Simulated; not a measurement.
# GdGa2 (AlB2 type): zero-pressure volume and bulk modulus with revPBE

An exercise on one series of results from a longer session: the logs are not shown, and one member is left open.

Method: DFT revPBE with U = 6 eV on Gd 4f, scalar-relativistic, plane waves, PAW.

3 further runs of the same task are left out: 1 that didn't finish, 2 set aside as unsound or not needed.

### The structure to begin with

The structure is hexagonal, space group P6/mmm (No. 191). The conventional cell has a = 4.218 Å, b = 4.218 Å, c = 4.146 Å, α = 90.00°, β = 90.00°, γ = 120.00°. Gd (site symmetry 6/mmm) has 12 Ga at 3.20 Å as nearest neighbours. Around Ga (site symmetry -6m2) lie 3 Ga at 2.44 Å.

Coordinates:

```
CELL_PARAMETERS angstrom
4.21841 0.00000 0.00000
-2.10920 3.65325 0.00000
0.00000 0.00000 4.14601
ATOMIC_POSITIONS crystal
Gd 0.00000 0.00000 0.00000
Ga 0.33333 0.66667 0.50000
Ga 0.66667 0.33333 0.50000
```

At PBE+U (U_eff = 6 eV on Gd 4f), an earlier run found 1.34 GPa for this cell of 21.298 Å³/atom (8×8×6 mesh), metallic, moments in the atoms' spheres Gd 7.15 μB.

Set-up of the first run:

The input, input.yaml:

```yaml
crystal:
  lattice:
    - [4.2184076714, 0.0, 0.0]
    - [-2.1092038357, 3.6532482069, 0.0]
    - [0.0, 0.0, 4.1460096669]
  atoms:
    - { symbol: Gd, position: [0.0, 0.0, 0.0], spin: 7.86 }
    - { symbol: Ga, position: [0.3333333333, 0.6666666667, 0.5] }
    - { symbol: Ga, position: [0.6666666667, 0.3333333333, 0.5] }
basis:
  ecutwfc: 420
  ecutrho_ratio: 4
kpoints:
  mp_grid: { grid: [8, 8, 6] }
hamiltonian:
  xc: revpbe
  hubbard: { sites: [{ species: Gd, l: f, u_eff: 6.0 }] }
scf:
  occupations: { method: gaussian, width: 0.05 }
  lower_state_search: "off"
output:
  forces: true
  stress: true
  eigenvalues: true
  populations: true
magnetization:
  spin_polarized: true
relax:
  f_tol: 0.02
  max_steps: 40
  cell: { stress_tol: 0.2, fix: [volume] }
checkpoint:
  read: start.run
  write: ck
  compress: false
  write_wavefunctions: false
  write_every: 100000
```

start.run holds the state of a PBE+U run on this cell.

Command:

```sh
$ dft run input.yaml --threads 4 --pin off --max-ram 6144MiB --backend cpu --events-out ev --progress --plain --runs-dir out
```

Among the steps run: At the given cell; Stepping to 21.720 Å³/atom; Stepping to 22.192 Å³/atom; Volume × 0.98 of the new zero; Volume × 1.02 of the new zero; Volume × 0.96 of the new zero; Volume × 1.04 of the new zero.

One of the session's tables, all rows but one given; the rest of the session is left out.

It belongs to the step «Energy and pressure against volume». 

```
volume (Å³/atom)  energy (meV/atom)  pressure (GPa)
          21.305               7.97            2.92
          21.748                  ?               ?
          22.192               0.00            0.01
          22.636               1.63           -1.23
          23.080               6.61           -2.37
```

Q: Estimate the row for volume (Å³/atom) = 21.748 from the others.

Worked estimate for «energy (meV/atom)». A straight line through the neighbours (21.305, 7.97) and (22.192, 0.00) gives 7.97 + (0.00 − 7.97) × (21.748 − 21.305) / (22.192 − 21.305) = 3.99; a parabola fitted to 3 rows on both sides gives 2.12.

**Answer.** energy (meV/atom): 2.01; pressure (GPa): 1.44. In «energy (meV/atom)» the line misses by +1.98 and the parabola by +0.11.

To keep in mind: Warnings in the runs' records: filled band counts differ across k points.

Wall times with 3 atoms in the input, where recorded: revPBE+U fixed-volume relaxation (7 runs), 8.5 to 14 s each; PBE+U fixed-volume relaxation, 14 s. They ran on 4 threads of Arm Neoverse V1. Each time covers all that its run computed. The hosts were shared with other jobs. The program was a development build.
